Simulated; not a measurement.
All numbers below come from DFT PBE, scalar-relativistic, plane waves, PAW. All cells share a 420 eV cutoff and Γ-centred k meshes spaced at most about 0.3 Å⁻¹ (about 0.25 or finer for metals, 2π included). Spin is collinear in cells that carry moments; the others ran without spin or lost their moments.

All energies are static (0 K, no zero-point motion).

Question: Which of these relaxed structures of TiSiTe4 is the lowest in energy?
A.
(no moments)
Space group P6mm (No. 183). a = 5.202 Å, b = 5.202 Å, c = 7.395 Å, α = 90.00°, β = 90.00°, γ = 120.00°
| atom | site | symmetry | x | y | z |
| --- | --- | --- | --- | --- | --- |
| Ti | 1a | 6mm | 0.0000 | 0.0000 | 0.8775 |
| Si | 1a | 6mm | 0.0000 | 0.0000 | 0.5289 |
| Te | 2b | 3m. | 0.3333 | 0.6667 | 0.4070 |
| Te | 2b | 3m. | 0.3333 | 0.6667 | 0.9031 |

B.
(parallel moments up to 0.6 μB)
Space group P6mm (No. 183). a = 6.119 Å, b = 6.119 Å, c = 7.483 Å, α = 90.00°, β = 90.00°, γ = 120.00°
```tsv
atom	site	symmetry	x	y	z
Ti	1a	6mm	0.0000	0.0000	0.1623
Si	1a	6mm	0.0000	0.0000	0.4852
Te	3c	2mm	0.5000	0.0000	0.2641
Te	1a	6mm	0.0000	0.0000	0.7991
```

C.
(no moments)
Space group Cmmm (No. 65). a = 5.098 Å, b = 11.522 Å, c = 5.176 Å, α = 90.00°, β = 90.00°, γ = 90.00°
```
atom  site  symmetry       x       y       z
  Ti    2a       mmm  0.0000  0.0000  0.0000
  Si    2c       mmm  0.5000  0.0000  0.5000
  Te    4i       m2m  0.5000  0.8648  0.0000
  Te    4j       m2m  0.0000  0.8637  0.5000
```

Answer: C. The next of these, B, lies 203 meV/atom higher. A holds Te–Te nets (shortest 3.00 Å) (bonds between like non-metal atoms; other contacts aren't counted). All come from invented guesses. The lowest form computed isn't among them: it has Ti and Si ordered on rutile sites, space group Cmmm (No. 65), 28.8 Å³/atom and lies 238 meV/atom below the best shown. Even the lowest of the cells shown lies +0.09 eV/atom against the elements.

For metals, differences of a few meV/atom aren't resolved. Weakly bound directions are ill-defined at this level, which has no dispersion term (Cmmm, P6mm at 28.9 Å³/atom), and this can change margins and order among such cells. Spin–orbit coupling, which can matter for Te, is left out. Another magnetic order may lie lower. Cells relaxed within their symmetry can be saddle points. Some structure types and database cells were kept out of the candidates from the start, so a known form may be missing.
